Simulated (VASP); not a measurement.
**Results of a VASP single-point calculation on KH (strained zincblende)**

POSCAR

```
K  H
 1.0000000000000000
     0.0000000000000000    3.2432982366999998    3.2432982366999998
     3.2432982366999998    0.0000000000000000    3.2432982366999998
     3.2432982366999998    3.2432982366999998    0.0000000000000000
 K   H
   1   1
Cartesian
  0.0000000000000000  0.0000000000000000  0.0000000000000000
  1.6216491183499999  1.6216491183499999  1.6216491183499999
```

```yaml
gap_between_bands_v_and_c: 3.49 eV
least_direct_gap: 3.77 eV
```

Band v is the last that the valence electrons fill when counted band by band, and c is the next. Levels in eV from the top of v:

| point | v−1 | v | c | c+1 |
| --- | --- | --- | --- | --- |
| Γ | -12.86 | -1.33 | 5.28 | 6.78 |
| X | -12.89 | 0.00 | 3.77 | 5.08 |
| K | -12.88 | -0.03 | 4.20 | 4.72 |
| L | -12.87 | -0.30 | 3.49 | 6.71 |
| W | -12.89 | 0.00 | 4.37 | 4.91 |

Which of these levels of theory gave these results?
A. PBE0
B. LDA
C. r²SCAN
D. HSE06
E. PBEsol
F. PBE
G. PBE with spin–orbit coupling

F.

The INCAR was:

```
PREC = Accurate
LCHARG = .TRUE.
GGA = PE
LWAVE = .FALSE.
LREAL = .FALSE.
SIGMA = 0.02
ISIF = 2
ENCUT = 520
NELM = 120
IBRION = -1
EDIFF = 1E-7
ISMEAR = -1
NBANDS = 12
NSW = 0
LELF = .TRUE.
LASPH = .TRUE.
```

Timing: the PBE single point behind this (2 atoms in its input) needed 12 s (wall time) on one MPI rank of Intel Xeon 6975P-C. Command: `mpirun -np 1 vasp_std`. The host was shared with other jobs, which can slow a run.
